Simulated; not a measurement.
# Electron–phonon scattering in BeCo in the Bh ordering, part 3 of 6

How good a conductor is BeCo in the Bh ordering when only phonons scatter, and how much computing does the answer need?

DFT PBE, scalar-relativistic, plane waves, PAW.

So far. Step 3 (Relaxing tightly for phonons): The largest force is now zero by symmetry and the largest stress component 0.0050 GPa, small enough for phonons. Step 4 (Lattice stability: q 2×2×1, k 8×8×5): Among the solved wavevectors the lowest mode, translations apart, is 138 cm⁻¹, so these are real on this k mesh. The relaxed cell has a = 2.441, c = 3.525 Å (conventional setting).

The structure was built from a prototype and need not be the compound's stable phase.

## Step 5: Electron–phonon run: q 2×2×1, k 8×8×5, scattering 12×12×8

The cheapest meshes give a first estimate and the cost of a run.

input.yaml

```yaml
crystal:
  lattice:
    - [2.440619312, 2.9506e-06, 0.0]
    - [-1.2203122113, 2.1136368499, 0.0]
    - [0.0, 0.0, 3.5252629504]
  atoms:
    - { symbol: Be, position: [0.3333333333, 0.6666666667, 0.25], spin: -0.01 }
    - { symbol: Co, position: [0.6666666667, 0.3333333333, 0.75], spin: 0.13 }
kpoints:
  mp_grid: { grid: [8, 8, 5] }
hamiltonian:
  xc: pbe
scf:
  occupations: { method: gaussian, width: 0.15 }
output:
  eigenvalues: true
  populations: true
magnetization:
  spin_polarized: true
phonons:
  method: dfpt
  qmesh: [2, 2, 1]
  temperatures: { t_max: 1000, t_step: 50 }
  qpath:
    path:
      - [[0.0, 0.0, 0.0], [0.5, 0.0, 0.0], [0.33333333, 0.33333333, 0.0], [0.0, 0.0, 0.0], [0.0, 0.0, 0.5], [0.5, 0.0, 0.5], [0.33333333, 0.33333333, 0.5], [0.0, 0.0, 0.5]]
      - [[0.5, 0.0, 0.5], [0.5, 0.0, 0.0]]
      - [[0.33333333, 0.33333333, 0.5], [0.33333333, 0.33333333, 0.0]]
    npoints: 10
  electrical_resistivity:
    mesh: [12, 12, 8]
    temperatures: [20.0, 50.0, 77.0, 100.0, 150.0, 200.0, 300.0, 400.0, 600.0, 800.0]
  electron_occupations: "off"
```

On the command line:

```bash
$ dft run input.yaml --threads 4 --pin off --max-ram 8192MiB --backend cpu --events-out ev --progress --plain --runs-dir out
```

Numbers of over 12 decimals in the logs are rounded to 6 here.

Output:

```text
[...]
Crystal: 2 atoms, lattice volume = 18.185 Å³
Basis set: ecut = 420 eV, 341 PW (Γ), exchange–correlation on 36×36×48 points (8 copies of the dense FFT grid, shifted against one another)
Bands: 14, of which v1, the nominal top of the filled ones, is band 10 counted from 1 (9 counted from 0)
Symmetry: 12 space group operations
[...]
k-points: 30 of 320 (time reversal used)
[...]
Starting moments: Σ|m| = 0.14 μB on 2 of 2 sites
[...]
SCF 1 converged in 18 iterations: F = -5219.184476 eV  dr2 = 1.39e-10
[...]
SCF iter   6: F=-5219.184476 eV  HF=-5219.184476 eV  |F-HF|=4.55e-12  |Δ(HF+E_count)|=    0.00e0  Δρ=9.31e-8 (↑9.31e-8 ↓6.98e-8)  dr2=3.83e-12  dr2_m=3.12e-14  M=0.097 μB ∫|m|=0.114 μB  ethr=1.00e-12  ⟨swp⟩=3.0  Hψ=2894  notcnv=0
SCF 2 converged in 6 iterations: F = -5219.184476 eV  dr2 = 3.83e-12
[...]
SCF iter   6: F=-5219.184476 eV  HF=-5219.184476 eV  |F-HF|=1.82e-12  |Δ(HF+E_count)|=    0.00e0  Δρ=9.28e-8 (↑9.28e-8 ↓6.95e-8)  dr2=3.80e-12  dr2_m=3.11e-14  M=0.097 μB ∫|m|=0.114 μB  ethr=1.00e-12  ⟨swp⟩=1.0  Hψ=1920  notcnv=0
SCF 3 converged in 6 iterations: F = -5219.184476 eV  dr2 = 3.80e-12
[...]
SCF converged after 6 iterations
Magnetization: 0.0974 μB (9.5487 up, 9.4513 down)
Absolute magnetization: 0.1143 μB (∫|ρ↑−ρ↓|, with the PAW one-centre terms)
[...]
Per-site moments (μB) at R_I (Å): [(-0.00332609, 0.930863), (0.104815, 0.930863)]
Free energy (F): -5219.184476 eV
[...]
Internal energy: -5219.162385 eV  (E = F + TS)
E sigma→0 (E₀):  -5219.173431 eV
Entropy (-TS):   -0.022091 eV (-11.045 meV/atom)
Fermi energy:    14.297336 eV
[...]
--- Band table (eV; the first three rows and the last of 60) ---
  k-point 0 ↑: bands = [... 6 lower, 12.5799, 12.5799, 13.6165, 14.1502, 14.1502, 21.5522, 29.3804, 29.3804]
  k-point 1 ↑: bands = [... 6 lower, 12.5927, 12.5927, 12.9101, 14.1170, 14.1170, 23.6167, 29.4322, 29.4322]
  k-point 2 ↑: bands = [... 6 lower, 12.4359, 12.6137, 12.6137, 14.0639, 14.0639, 27.9992, 29.5016, 29.5016]
  k-point 29 ↓: bands = [... 6 lower, 11.9984, 12.4317, 13.2375, 15.2031, 17.7731, 19.0216, 21.7170, 22.8640]
[...]
ASR residual: 2.515e-4 → 0.000e0 eV/Å²; symmetrization residual: 1.961e-7 eV/Å²
  ASR residual per site (eV/Å²): 2.51e-4 9.53e-5
  Γ frequencies (cm⁻¹): 0.00 0.00 0.00 317.72 317.72 544.00
--- Phonons (arbitrary-q DFPT): 2 irreducible q on the 2×2×1 mesh ---
[...]
interpolated dispersion: 93 rows × 6 modes
[...]
--- Electrical resistivity: potentials and phonons of a 2×2×1 supercell ---
  scattering by harmonic phonons alone, with no dipole-dipole term; scattering by other electrons, impurities, surfaces and spin disorder is left out, and so is spin–orbit coupling
  the resistivity is that of a variational response, whose dependence on the energy is improved iteratively
  at the Fermi level of each mesh (of a tensor a third of its trace):
           mesh   spin    states/(eV spin)  plasma energy (eV)         λ      λ_tr    ħω_log (meV)
        12×12×8     up              0.5873              4.1756    0.3275    0.3568          26.243
        12×12×8   down              1.0549              4.0130    0.3513    0.4890          24.132
          6×6×4     up              0.5880              3.7280    0.3840    0.3957          26.654
          6×6×4   down              1.5569              4.3159    0.4821    0.7164          25.612
  resistivity on the deck's mesh, µΩ·cm:
     T (K)       trace/3  mesh converged            xx            yy            zz    lowest order   relaxation time
     20.00     9.7710e-4              no     7.8760e-4     7.8760e-4     1.3561e-3       2.7121e-3         3.0182e-3
     50.00     1.4456e-1              no     1.4951e-1     1.4951e-1     1.3467e-1       2.7482e-1         1.8389e-1
     77.00     7.9398e-1              no     8.9277e-1     8.9277e-1     5.9640e-1        1.2183e0         8.8051e-1
    100.00      1.7787e0              no      2.0716e0      2.0716e0      1.1931e0        2.3832e0          1.8396e0
    150.00      4.5504e0              no      5.4455e0      5.4455e0      2.7601e0        5.2879e0          4.3778e0
    200.00      7.4184e0              no      8.9188e0      8.9188e0      4.4176e0        8.2547e0          6.9886e0
    300.00      1.2787e1              no      1.5369e1      1.5369e1      7.6246e0        1.3984e1          1.1936e1
    400.00      1.7759e1              no      2.1336e1      2.1336e1      1.0603e1        1.9452e1          1.6568e1
    600.00      2.6994e1              no      3.2453e1      3.2453e1      1.6077e1        2.9850e1          2.5286e1
    800.00      3.5656e1              no      4.2896e1      4.2896e1      2.1176e1        3.9733e1          3.3594e1
  mean free path at 20 K (of a tensor a third of its trace): 90562 nm by what each carries, 74710 by the Fermi surface alone
[...]
Hall coefficient in a weak field at 50 K (a third of the trace): -6.849e-11 m³/C (as a tensor it moves by 24.0 % between the two finest meshes); by each state's relaxation time: -7.103e-11 m³/C; by a constant relaxation time: (none: it, or that of a finer mesh, parts from a neighbouring mesh's by over half of the finer one's)
[...]
the resistivity times a path that all electrons share, by the Fermi surface of the deck's mesh alone (a third of the trace): 6.746e-16 Ω·m²
  not converged in the mesh (λ; λ_tr; the resistivity at 20 K by 31.23 %; the resistivity at 50 K by 111.45 %; the resistivity at 77 K by 124.62 %; the resistivity at 100 K by 125.36 %; the resistivity at 150 K by 125.56 %; the resistivity at 200 K by 124.06 %; the resistivity at 300 K by 119.98 %; the resistivity at 400 K by 114.74 %; the resistivity at 600 K by 103.41 %; the resistivity at 800 K by 92.12 %): betwee [...]
  vibrations of 4 cells: unjudged by the run; compare a larger repeat
  the changes of the potential over all sites missed a rigid shift's by 0.00 % (the site terms' by 0.02 %)
  between the force constants' wavevectors the phonons are obtained by Fourier interpolation alone: phonons.electron_occupations is off
--- Löwdin populations: 2 sites ---
  site symbol       q [e]    m [muB]
     0     Be      1.0514     0.0016
     1     Co     17.2087     0.1034
  spilling = 0.038943 (of n_electrons = 19.000000)
```

Wall time 53 s (4 threads of Arm Neoverse V2, shared host); peak memory 0.74 GiB; 3.2 min of CPU time.

Numbers from this step:

- resistivity at 300 K: 12.79 μΩ cm, mean of the axes
- resistivity times mean free path: 7.035, 7.035, 6.167 × 10⁻¹⁶ Ω m² (xx, yy, zz)
- coupling λ by branch: 0.0955, 0.0571, 0.14, 0.0156, 0.0242, 0.00984 (branches by rank of frequency)
- coupling constant λ, spin up: 0.3275
- coupling constant λ, spin down: 0.3513
- log mean phonon energy ħω_log, spin up: 26.24 meV
- log mean phonon energy ħω_log, spin down: 24.13 meV
- density of states at the Fermi level, spin up: 0.5873 states/eV a spin and cell
- density of states at the Fermi level, spin down: 1.055 states/eV a spin and cell
- transport coupling constant λ_tr, spin up: 0.3942, 0.3942, 0.2822 (xx, yy, zz)
- transport coupling constant λ_tr, spin down: 0.4799, 0.4799, 0.5071 (xx, yy, zz)
- Drude plasma energy, spin up: 3.742, 3.742, 4.929 eV (xx, yy, zz)
- Drude plasma energy, spin down: 3.724, 3.724, 4.536 eV (xx, yy, zz)

Resistivity, by row:

| T (K) | ρ_xx (μΩ cm) | ρ_yy | ρ_zz | ρ by Ziman's lowest order, mean | ρ by relaxation times, mean | within 2 % of the coarser mesh |
| --- | --- | --- | --- | --- | --- | --- |
| 20 | 7.88e-4 | 7.88e-4 | 0.001356 | 0.002712 | 0.003018 | no |
| 50 | 0.1495 | 0.1495 | 0.1347 | 0.2748 | 0.1839 | no |
| 77 | 0.8928 | 0.8928 | 0.5964 | 1.218 | 0.8805 | no |
| 100 | 2.072 | 2.072 | 1.193 | 2.383 | 1.84 | no |
| 150 | 5.446 | 5.446 | 2.76 | 5.288 | 4.378 | no |
| 200 | 8.919 | 8.919 | 4.418 | 8.255 | 6.989 | no |
| 300 | 15.37 | 15.37 | 7.625 | 13.98 | 11.94 | no |
| 400 | 21.34 | 21.34 | 10.6 | 19.45 | 16.57 | no |
| 600 | 32.45 | 32.45 | 16.08 | 29.85 | 25.29 | no |
| 800 | 42.9 | 42.9 | 21.18 | 39.73 | 33.59 | no |

By its own test the run is not converged in the mesh. λ = 0.343 and 12.8 μΩ cm at 300 K. The run's own test puts 120 % between its two finest meshes on the component of the resistivity at 300 K that moves most, so it is not converged. By the run's own test λ of one spin channel moves by 37 % between its two finest scattering meshes.

## Step 6: Electron–phonon run: q 3×3×2, k 12×12×6, scattering 18×18×12

The next rung changes the q mesh, which sets the reach of the force constants and couplings; the k mesh of the density and its response; the scattering mesh, which samples the Fermi surface.

Changes to input.yaml since step 5:

```diff
@@ -9,3 +9,3 @@
 kpoints:
-  mp_grid: { grid: [8, 8, 5] }
+  mp_grid: { grid: [12, 12, 6] }
 hamiltonian:
@@ -21,3 +21,3 @@
   method: dfpt
-  qmesh: [2, 2, 1]
+  qmesh: [3, 3, 2]
   temperatures: { t_max: 1000, t_step: 50 }
@@ -30,4 +30,3 @@
   electrical_resistivity:
-    mesh: [12, 12, 8]
+    mesh: [18, 18, 12]
     temperatures: [20.0, 50.0, 77.0, 100.0, 150.0, 200.0, 300.0, 400.0, 600.0, 800.0]
-  electron_occupations: "off"
```

Output:

```text
Warning: phonons: the dynamical matrix that this run interpolates holds no multipole term above the dipole-dipole one, and a site of this crystal is no centre of inversion, so its interpolated transverse optical and acoustic branches and sound speeds can stay off near Gamma, and the density of states and the thermodynamics with them. What a run solves at a wave vector of phonons.qpoints, Gamma apart, where the deck admits one, is free of this, and under fd what a larger phonons.supercell samples
[...]
Crystal: 2 atoms, lattice volume = 18.185 Å³
Basis set: ecut = 420 eV, 341 PW (Γ), exchange–correlation on 36×36×48 points (8 copies of the dense FFT grid, shifted against one another)
Bands: 14, of which v1, the nominal top of the filled ones, is band 10 counted from 1 (9 counted from 0)
Symmetry: 12 space group operations
[...]
k-points: 76 of 864 (time reversal used)
[...]
Starting moments: Σ|m| = 0.14 μB on 2 of 2 sites
[...]
SCF 1 converged in 12 iterations: F = -5219.217983 eV  dr2 = 1.47e-8
[...]
SCF iter   7: F=-5219.217983 eV  HF=-5219.217983 eV  |F-HF|=1.82e-12  |Δ(HF+E_count)|=  1.82e-12  Δρ=9.16e-8 (↑7.29e-8 ↓9.16e-8)  dr2=4.06e-12  dr2_m=1.94e-14  M=0.189 μB ∫|m|=0.240 μB  ethr=1.00e-12  ⟨swp⟩=3.0  Hψ=7034  notcnv=0
SCF 2 converged in 7 iterations: F = -5219.217983 eV  dr2 = 4.06e-12
[...]
SCF iter   4: F=-5219.217983 eV  HF=-5219.217983 eV  |F-HF|=9.09e-13  |Δ(HF+E_count)|=  1.82e-12  Δρ=6.88e-8 (↑5.74e-8 ↓6.88e-8)  dr2=3.35e-12  dr2_m=7.74e-15  M=0.189 μB ∫|m|=0.240 μB  ethr=1.00e-12  ⟨swp⟩=2.2  Hψ=4052  notcnv=0
SCF 3 converged in 4 iterations: F = -5219.217983 eV  dr2 = 3.35e-12
[...]
SCF iter   7: F=-5219.217983 eV  HF=-5219.217983 eV  |F-HF|=1.82e-12  |Δ(HF+E_count)|=  1.82e-12  Δρ=9.22e-8 (↑7.36e-8 ↓9.22e-8)  dr2=4.10e-12  dr2_m=1.94e-14  M=0.189 μB ∫|m|=0.240 μB  ethr=1.00e-12  ⟨swp⟩=1.0  Hψ=4864  notcnv=0
SCF 4 converged in 7 iterations: F = -5219.217983 eV  dr2 = 4.10e-12
[...]
SCF converged after 7 iterations
Magnetization: 0.1891 μB (9.5945 up, 9.4055 down)
Absolute magnetization: 0.2398 μB (∫|ρ↑−ρ↓|, with the PAW one-centre terms)
[...]
Per-site moments (μB) at R_I (Å): [(-0.011448, 0.930863), (0.213023, 0.930863)]
Free energy (F): -5219.217983 eV
[...]
Internal energy: -5219.200740 eV  (E = F + TS)
E sigma→0 (E₀):  -5219.209361 eV
Entropy (-TS):   -0.017243 eV (-8.622 meV/atom)
Fermi energy:    14.197517 eV
[...]
--- Band table (eV; the first three rows and the last of 152) ---
  k-point 0 ↑: bands = [... 6 lower, 12.5296, 12.5296, 13.6204, 14.0423, 14.0423, 21.5348, 29.3921, 29.3921]
  k-point 1 ↑: bands = [... 6 lower, 12.5388, 12.5388, 13.0406, 14.0187, 14.0187, 23.0333, 29.4304, 29.4304]
  k-point 2 ↑: bands = [... 6 lower, 12.4745, 12.5572, 12.5572, 13.9719, 13.9719, 26.4044, 29.4965, 29.4965]
  k-point 75 ↓: bands = [... 6 lower, 11.7437, 12.2574, 13.7953, 14.8185, 18.3476, 19.1172, 21.3181, 22.6835]
[...]
ASR residual: 2.441e-4 → 0.000e0 eV/Å²; symmetrization residual: 1.762e-7 eV/Å²
  ASR residual per site (eV/Å²): 2.44e-4 9.90e-5
  Γ frequencies (cm⁻¹): 0.00 0.00 0.00 327.00 327.00 558.89
--- Phonons (arbitrary-q DFPT): 6 irreducible q on the 3×3×2 mesh ---
[...]
interpolated dispersion: 93 rows × 6 modes
[...]
--- Electrical resistivity: potentials and phonons of a 3×3×2 supercell ---
[...]
at the Fermi level of each mesh (of a tensor a third of its trace):
[...]
18×18×12     up              0.5715              4.5791    0.2618    0.2813          30.517
       18×18×12   down              1.1717              4.3398    0.3361    0.4136          30.146
          9×9×6     up              0.5509              4.1769    0.2498    0.2860          30.926
          9×9×6   down              1.3398              4.1565    0.3301    0.4442          30.829
  resistivity on the deck's mesh, µΩ·cm:
[...]
20.00     2.5040e-4              no     2.1636e-4     2.1636e-4     3.1847e-4       1.1682e-3         6.9283e-4
     50.00     6.8351e-2              no     7.3226e-2     7.3226e-2     5.8603e-2       1.5203e-1         7.8493e-2
     77.00     4.3712e-1              no     5.0111e-1     5.0111e-1     3.0914e-1       7.3708e-1         4.6157e-1
    100.00      1.0479e0              no      1.2365e0      1.2365e0     6.7061e-1        1.5122e0          1.0534e0
    150.00      2.9229e0              no      3.5347e0      3.5347e0      1.6993e0        3.5640e0          2.7795e0
    200.00      4.9832e0              no      6.0570e0      6.0570e0      2.8357e0        5.7357e0          4.6668e0
    300.00      8.9445e0              no      1.0875e1      1.0875e1      5.0832e0        9.9840e0          8.3372e0
    400.00      1.2661e1              no      1.5389e1      1.5389e1      7.2064e0        1.4057e1          1.1803e1
    600.00      1.9704e1              no      2.3938e1      2.3938e1      1.1236e1        2.1907e1          1.8408e1
    800.00      2.6466e1              no      3.2101e1      3.2101e1      1.5196e1        2.9561e1          2.4821e1
[...]
vibrations of 18 cells: unjudged by the run; compare a larger repeat
[...]
--- Löwdin populations: 2 sites ---
  site symbol       q [e]    m [muB]
     0     Be      1.0475    -0.0052
     1     Co     17.2031     0.2135
  spilling = 0.039444 (of n_electrons = 19.000000)
```

Elapsed: 3.7 min, on 4 threads; peak memory 2.1 GiB.

This step gave:

| Quantity | Value |
| --- | --- |
| magnetization | 0.1891 μB |
| absolute magnetization | 0.2398 μB |
| site moments | -0.01145, 0.2130 μB |
| zero point energy | 0.1211 eV/cell |
| highest frequency, solved or plainly interpolated | 572.9 cm⁻¹ |
| Debye temperature (second moment) | 660 K |
| resistivity at 300 K | 8.944 μΩ cm, mean of the axes |
| resistivity times mean free path | 7.207, 7.207, 4.569 × 10⁻¹⁶ Ω m² (xx, yy, zz) |
| coupling λ by branch | 0.0742, 0.0536, 0.102, 0.0212, 0.0349, 0.0261 (branches by rank of frequency) |
| coupling constant λ, spin up | 0.2618 |
| coupling constant λ, spin down | 0.3361 |
| log mean phonon energy ħω_log, spin up | 30.52 meV |
| log mean phonon energy ħω_log, spin down | 30.15 meV |
| density of states at the Fermi level, spin up | 0.5715 states/eV a spin and cell |
| density of states at the Fermi level, spin down | 1.172 states/eV a spin and cell |
| transport coupling constant λ_tr, spin up | 0.2879, 0.2879, 0.2682 (xx, yy, zz) |

One curve a spin channel. Table of Eliashberg function α²F by phonon energy:

| phonon energy (meV) | α²F up | α²F tr up | α²F down | α²F tr down |
| --- | --- | --- | --- | --- |
| 2.5 | 0 | 0 | 1.0e-4 | 0 |
| 5.0 | 3.0e-4 | 1.5e-4 | 0.00176 | 2.0e-4 |
| 7.5 | 0.00100 | 6.0e-4 | 0.00502 | 8.0e-4 |
| 10.0 | 0.00226 | 0.00150 | 0.00927 | 0.00201 |
| 12.5 | 0.00472 | 0.00342 | 0.0147 | 0.00483 |
| 15.0 | 0.0107 | 0.00866 | 0.0253 | 0.0128 |
| 17.5 | 0.0400 | 0.0342 | 0.0573 | 0.0466 |
| 20.0 | 0.0855 | 0.0881 | 0.0982 | 0.120 |
| 22.5 | 0.139 | 0.159 | 0.187 | 0.259 |
| 25.0 | 0.0961 | 0.111 | 0.120 | 0.155 |
| 27.5 | 0.196 | 0.240 | 0.205 | 0.307 |
| 30.0 | 0.0538 | 0.0551 | 0.0621 | 0.0828 |
| 32.5 | 0.405 | 0.475 | 0.412 | 0.730 |
| 35.0 | 0.158 | 0.198 | 0.167 | 0.348 |
| 37.5 | 0.0313 | 0.0400 | 0.0331 | 0.0776 |
| 40.0 | 0.00489 | 0.00670 | 0.0234 | 0.00942 |
| 42.5 | 0.0344 | 0.0337 | 0.0789 | 0.0491 |
| 45.0 | 0.209 | 0.152 | 0.177 | 0.186 |
| 47.5 | 0.0279 | 0.0237 | 0.0556 | 0.0384 |
| 50.0 | 0.0353 | 0.0287 | 0.0528 | 0.0447 |
| 52.5 | 0.0538 | 0.0452 | 0.0563 | 0.0633 |
| 55.0 | 0.140 | 0.120 | 0.123 | 0.158 |
| 57.5 | 1.8e-4 | 1.8e-4 | 8.8e-5 | 1.8e-4 |
| 60.0 | 0 | 0 | 0 | 0 |
| 62.5 | 0 | 0 | 0 | 0 |
| 65.0 | 0 | 0 | 0 | 0 |
| 67.5 | 0 | 0 | 0 | 0 |
| 70.0 | 0.212 | 0.340 | 0.444 | 0.495 |

By its own test the run is not converged in the mesh. λ = 0.312 and 8.94 μΩ cm at 300 K, against 0.343 and 12.8 in the run with q 2×2×1, k 8×8×5, scattering 12×12×8 (-9.1 % and -30.1 %). The run's own test puts 44 % between its two finest meshes on the component of the resistivity at 300 K that moves most, more than that change.

(Part 3 of 6 ends here.)

[Logs are printed without paths, hosts, clocks, repeated set-up lines and the standing remarks that a program may print on its own settings, such as how far it seeks lower states.]

[Hosts, paths, dates, database ids (printed as entryN), source tags and the programs' standing remarks are cut or masked in the printed files.]
